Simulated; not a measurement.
**What a trial cell of Mg3Sn3N relaxes into**

The calculation used an electronic-structure code, DFT PBE, scalar-relativistic, plane waves, PAW. Cutoff 420 eV, Gaussian smearing, Γ-centred meshes. Cell and atoms relax first on a coarse mesh, the cell is then made exact in the group found at 0.06 to 0.08 Å, and last on a converged mesh; the steps can't lower the symmetry of their start. No spin polarisation.

The guess for Mg3Sn3N was proposed by analogy with related compounds (P3m1, No. 156). Its size is a guess.

Space group P3m1 (No. 156). a = 3.400 Å, b = 3.400 Å, c = 13.850 Å, α = 90.00°, β = 90.00°, γ = 120.00°
| atom | site | symmetry | x | y | z |
| --- | --- | --- | --- | --- | --- |
| Mg | 1b | 3m. | 0.3333 | 0.6667 | 0.0940 |
| Mg | 1c | 3m. | 0.6667 | 0.3333 | 0.9060 |
| Mg | 1b | 3m. | 0.3333 | 0.6667 | 0.7440 |
| Sn | 1c | 3m. | 0.6667 | 0.3333 | 0.4190 |
| Sn | 1a | 3m. | 0.0000 | 0.0000 | 0.5810 |
| Sn | 1a | 3m. | 0.0000 | 0.0000 | 0.2560 |
| N | 1a | 3m. | 0.0000 | 0.0000 | 0.0000 |

Energies over the elements count from the elements' standard structures at the same level (N₂ as a molecule), with no fitted energy shifts. The references include grey tin.

Q: Which structure results?

A: The symmetry stays P3m1 (No. 156). The volume per atom grows by 7.5 %, from 19.8 to 21.3 Å³. The shortest distance goes from 2.36 Å (Mg–N) to 2.16 Å (Mg–N). The ratio c/a of the conventional cell changes by a factor of 1.17. Conventional cell: a = 3.304 Å, c = 15.767 Å. Around Mg on its first site lie 3 N at 2.16 Å, 3 Mg at 2.81 Å, 6 Mg at 3.30 Å and 3 Sn at 3.35 Å; Mg on its second site is surrounded by 3 N at 2.18 Å, 3 Mg at 2.81 Å and 9 Mg at 3.30–3.32 Å; Mg on its third site has 3 Sn at 3.21 Å and 9 Mg at 3.30–3.32 Å; around Sn on its first site lie 12 Sn at 3.30–3.43 Å; N is surrounded by 6 Mg at 2.16–2.18 Å, 6 N at 3.30 Å and 1 Sn at 3.75 Å; 2 more sites not described.

```
CELL_PARAMETERS angstrom
3.30377 0.00000 0.00000
-1.65188 2.86115 0.00000
0.00000 0.00000 15.76664
ATOMIC_POSITIONS crystal
Mg 0.33333 0.66667 0.06276
Mg 0.66667 0.33333 0.93197
Mg 0.33333 0.66667 0.75924
Sn 0.66667 0.33333 0.41435
Sn 0.00000 0.00000 0.59549
Sn 0.00000 0.00000 0.23710
N 0.00000 0.00000 0.99909
```

Q: Give its energy and gap.

A:

- Energy over the elements: −0.22 eV/atom
- Gap on the 12×12×2 mesh of the 7-atom cell: 0 eV (a metal)

The last run used Gaussian smearing of 0.10 eV. A later test with randomly moved atoms led to a structure 31 meV/atom lower, so this end is a saddle point or a shallow minimum. Another cell of the same search, in Cm, lies 83 meV/atom lower, so this cell isn't the stable form at this level.

Cost: 3 of the runs behind this (PBE cell relaxation; inputs of 7 atoms) took 38 s to 6.5 min of wall time each, on one thread of Arm Neoverse V2. Launch command: `dft run input.yaml --threads 1 --pin off --max-ram 2560MiB --backend cpu --events-out ev --progress --plain --runs-dir out`. The hosts were shared, so the times are rough. The program was a development build.
